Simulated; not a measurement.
Level of theory: DFT PBE, scalar-relativistic, plane waves, PAW. All cells share a 420 eV cutoff and Γ-centred k meshes spaced about 0.3 Å⁻¹ or finer (0.25 for metals, 2π included). No spin polarisation.

These are static total energies at zero pressure.

Two relaxed structures of TlGa3Si:

A.

Space group P4/nmm:1 (No. 129). a = 4.522 Å, b = 4.522 Å, c = 10.503 Å, α = 90.00°, β = 90.00°, γ = 90.00°
```csv
atom,site,symmetry,x,y,z
Tl,2c,4mm,0.0000,0.5000,0.7481
Ga,2c,4mm,0.0000,0.5000,0.3589
Ga,2a,-4m2,0.5000,0.5000,0.0000
Ga,2b,-4m2,0.5000,0.5000,0.5000
Si,2c,4mm,0.0000,0.5000,0.1232
```

B.

Space group P4/nmm:1 (No. 129). a = 4.423 Å, b = 4.423 Å, c = 10.936 Å, α = 90.00°, β = 90.00°, γ = 90.00°
```json
{"atom": "Tl", "site": "2c", "symmetry": "4mm", "x": "0.0000", "y": "0.5000", "z": "0.7503"}
{"atom": "Ga", "site": "2c", "symmetry": "4mm", "x": "0.5000", "y": "0.0000", "z": "0.8754"}
{"atom": "Ga", "site": "2b", "symmetry": "-4m2", "x": "0.5000", "y": "0.5000", "z": "0.5000"}
{"atom": "Ga", "site": "2c", "symmetry": "4mm", "x": "0.5000", "y": "0.0000", "z": "0.6421"}
{"atom": "Si", "site": "2a", "symmetry": "-4m2", "x": "0.5000", "y": "0.5000", "z": "0.0000"}
```

Question: Which arrangement of the elements on these sites is preferred, and by what margin?

Answer: A is lower, by 54 meV/atom. The two share one framework of sites and differ in which element sits where. A has space group P4/nmm (No. 129), 21.5 Å³/atom and no gap on its mesh; B has space group P4/nmm (No. 129), 21.4 Å³/atom and no gap. Counting Ga or Tl atoms around Si (for each partner element, those within 1.25 times its shortest distance or 1.15 times the sum of covalent radii, where it is the nearest in units of that sum or under 1.3), A has Si 5 and B has Si 4. Even the lower one lies +0.07 eV/atom against the reference forms of the elements (uncorrected), so neither is stable at this level. In A, Tl has 12 Ga at 3.39–3.48 Å and 4 Si at 3.47 Å; around Ga on a site of symmetry 4mm lie 1 Si at 2.48 Å, 4 Ga at 2.70 Å and 4 Tl at 3.39 Å; Si has 5 Ga at 2.48–2.61 Å and 4 Tl at 3.47 Å; 2 more sites not described. In B, Tl has 12 Ga at 3.34–3.52 Å and 4 Si at 3.51 Å; around Ga on a site of symmetry 4mm lie 1 Ga at 2.55 Å, 4 Si at 2.60 Å and 4 Tl at 3.41 Å; Si is surrounded by 4 Ga at 2.60 Å, 4 Si at 3.13 Å and 4 Tl at 3.51 Å; 2 more sites not described. Both come from invented guesses.

These runs have no spin–orbit coupling, which can matter for Tl.

Run times: 13 of the runs behind this (1 unconverged or failed) lasted 18 s to 14 min of wall time each (median 72 s), on 1 to 3 threads of Intel Xeon 6975P-C (Granite Rapids). Of these: PBE cell relaxation (11 runs, 5 to 10 atoms), 18 s to 2.9 min each on one thread; PBE phonon run, 14 min on 3 threads. Launch command of the longest: `dft run input.yaml --threads 3 --pin off --max-ram 7680MiB --backend cpu --events-out ev --progress --plain --runs-dir out`. This isn't a like-for-like benchmark. The hosts were shared, so the times are rough. The program was a development build.
